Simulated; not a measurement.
This input for CsCl-type PbTe was spoiled on purpose:

```yaml
crystal:
  lattice:
    - [4.0053937448, 0.0, 0.0]
    - [0.0, 4.0053937448, 0.0]
    - [0.0, 0.0, 4.0053937448]
  atoms:
    - { symbol: Pb, position: [0.0, 0.0, 0.0] }
    - { symbol: Te, position: [0.5, 0.5, 0.5] }
basis:
  ecutwfc: 420
  ecutrho_ratio: 4
kpoints:
  mp_grid: { grid: [8, 8, 8] }
hamiltonian:
  xc: pbe
scf:
  occupations: { method: gaussian, width: 0.05 }
  max_iter: 60
output:
  forces: true
  stress: true
total_charge: 10
```

Launched as:
```sh
dft run input.yaml --threads 2 --pin off --max-ram 2662MiB --backend cpu --events-out ev --progress --plain --runs-dir out
```

What the program printed:

```
SCF iter   1: F=—  HF=-19043.701396 eV  |F-HF|=—  |Δ(HF+E_count)|=         —  Δρ=5.78e-1  dr2=1.74e2
SCF iter   2: F=—  HF=-18953.531310 eV  |F-HF|=—  |Δ(HF+E_count)|=    9.02e1  Δρ=2.37e-1  dr2=3.24e1
SCF iter   3: F=—  HF=-18939.998189 eV  |F-HF|=—  |Δ(HF+E_count)|=    1.35e1  Δρ=2.09e-1  dr2=4.36e1
SCF iter   4: F=—  HF=-18935.499321 eV  |F-HF|=—  |Δ(HF+E_count)|=    4.50e0  Δρ=4.65e-2  dr2=2.29e0
SCF iter   5: F=—  HF=-18935.168649 eV  |F-HF|=—  |Δ(HF+E_count)|=   3.31e-1  Δρ=4.15e-2  dr2=2.01e0
SCF iter   6: F=—  HF=-18934.877801 eV  |F-HF|=—  |Δ(HF+E_count)|=   2.91e-1  Δρ=3.77e-2  dr2=1.61e0
SCF iter   7: F=—  HF=-18934.447802 eV  |F-HF|=—  |Δ(HF+E_count)|=   4.30e-1  Δρ=2.85e-2  dr2=9.06e-1
SCF iter   8: F=—  HF=-18934.564710 eV  |F-HF|=—  |Δ(HF+E_count)|=   1.17e-1  Δρ=1.21e-1  dr2=1.81e1  recentre
...
SCF iter  21: F=—  HF=-18934.118438 eV  |F-HF|=—  |Δ(HF+E_count)|=   3.76e-4  Δρ=8.41e-4  dr2=3.91e-4
SCF iter  22: F=—  HF=-18934.118392 eV  |F-HF|=—  |Δ(HF+E_count)|=   4.60e-5  Δρ=1.79e-4  dr2=3.75e-5
SCF iter  23: F=—  HF=-18934.118429 eV  |F-HF|=—  |Δ(HF+E_count)|=   3.71e-5  Δρ=2.80e-6  dr2=1.71e-9
SCF iter  24: F=-18934.118429 eV  HF=-18934.118429 eV  |F-HF|=1.16e-10  |Δ(HF+E_count)|=  7.28e-12  Δρ=4.24e-7  dr2=1.99e-10
```

```
SCF 1 converged in 24 iterations: F = -18934.118429 eV  dr2 = 1.99e-10
SCF converged after 24 iterations
Free energy (F): -18934.118429 eV
E sigma→0 (E₀):  -18934.118203 eV
Entropy (-TS):   -0.000453 eV (-0.227 meV/atom)
Fermi energy:    -5.600932 eV
--- Forces (eV/Å), atoms counted from 1 ---
  atom   1  Pb     0.00000000     0.00000000     0.00000000
  atom   2  Te     0.00000000     0.00000000     0.00000000
--- Stress (GPa, compression-positive) ---
       -4.205718       0.000000       0.000000
        0.000000      -4.205718       0.000000
        0.000000       0.000000      -4.205718
  P = ⅓ Tr σ = -4.2057 GPa (-42.057 kbar)
```

Question: What is wrong with it?

Answer: A charge that the system can't hold. Against the sound input: total_charge: 10 (the cap on iterations is only a precaution).

The run converged all the same, so nothing but a comparison shows the fault. The net charge is balanced by a uniform background. It ran for 2.8 s on 2 threads of Arm Neoverse V2, on a shared host, peak memory 0.35 GiB. The run before the change (PBE, 420 eV, 8×8×8 mesh) gave:

```tsv
run	P (GPa)	gap on the mesh (eV)	cell moment (μB)	largest force component (eV/Å)
sound	0.0	metal	–	0.000
spoiled	-4.2	0.12	–	0.000
```

The start was a prototype's sites filled with these elements. The Crystallography Open Database lists the compound in space group Fm-3m (rock salt), so this is a trial structure.

Of that run: A displaced or strained copy of the relaxed cell lay 0.7 meV/atom lower, so on this mesh the structure isn't a minimum; in a metal a finer mesh can change so small a difference.
